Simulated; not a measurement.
## Mo2C under strain: ⁹⁷Mo nuclear quadrupole resonance

Cell: a structure deposited in the COD, relaxed with PBE at fixed cell and then changed (z compressed by 1 %, ions relaxed).

```yaml
crystal:
  lattice:
    - [4.73500, 0.00000, 0.00000]
    - [0.00000, 6.02500, 0.00000]
    - [0.00000, 0.00000, 5.15790]
  atoms:
    - { symbol: Mo, position: [0.24519, 0.12233, 0.07984] }
    - { symbol: Mo, position: [0.25481, 0.37767, 0.57984] }
    - { symbol: Mo, position: [0.74519, 0.37767, 0.92016] }
    - { symbol: Mo, position: [0.75481, 0.12233, 0.42016] }
    - { symbol: Mo, position: [0.75481, 0.87767, 0.92016] }
    - { symbol: Mo, position: [0.74519, 0.62233, 0.42016] }
    - { symbol: Mo, position: [0.25481, 0.62233, 0.07984] }
    - { symbol: Mo, position: [0.24519, 0.87767, 0.57984] }
    - { symbol: C, position: [0.00000, 0.37730, 0.25000] }
    - { symbol: C, position: [0.50000, 0.12270, 0.75000] }
    - { symbol: C, position: [0.00000, 0.62270, 0.75000] }
    - { symbol: C, position: [0.50000, 0.87730, 0.25000] }
```

Atom numbers follow the list; atoms alike are taken as one site, whose name carries the number of the first.

Method: Kohn–Sham DFT, PBE, plane waves and PAW, scalar-relativistic, 420 eV cutoff, Γ-centred 9×7×9 k-points, Fermi–Dirac smearing 0.05 eV.

⁹⁷Mo: I = 5/2, Q = 255.0 mb (year-2017 value). Static lattice, zero field.

Problem. At which frequencies do the ⁹⁷Mo NQR lines lie?

Solution. For I = 5/2 and η = 0 the lines are 3|C_Q|/20 and twice that; η pulls their ratio below 2.

| site | atoms | V_zz (10²¹ V/m²) | C_Q (MHz) | η | line frequencies (MHz) |
| --- | --- | --- | --- | --- | --- |
| Mo | 1, 2, 3, 4, 5, 6, … | -5.92 | -36.5 | 0.56 | 7.10, 10.4 |

Problem. And for ⁹⁵Mo (I = 5/2, Q = -22.00 mb) on Mo?

Solution. C_Q scales with Q to 3.15 MHz, with lines at 0.613, 0.896 MHz.

The run finds no gap above 0.1 eV (a metal, or nearly one), so the gradients can move by 10 % or more with the k-mesh. Without spin–orbit coupling (the program notes it for Mo) the gradients can shift by some per cent, and by up to a factor of two, as the program warns. At this changed cell the PBE pressure is 6 GPa.

The relaxation (2 steps) took 16 s of wall time (61 s of CPU time) and 1.3 GiB at its peak, on 4 threads of Intel Xeon 6975P-C (Granite Rapids) (x86_64; 16 cores open to the job, memory cap 8.0 GiB, no GPU), a shared host with a load of 0.1 a core.
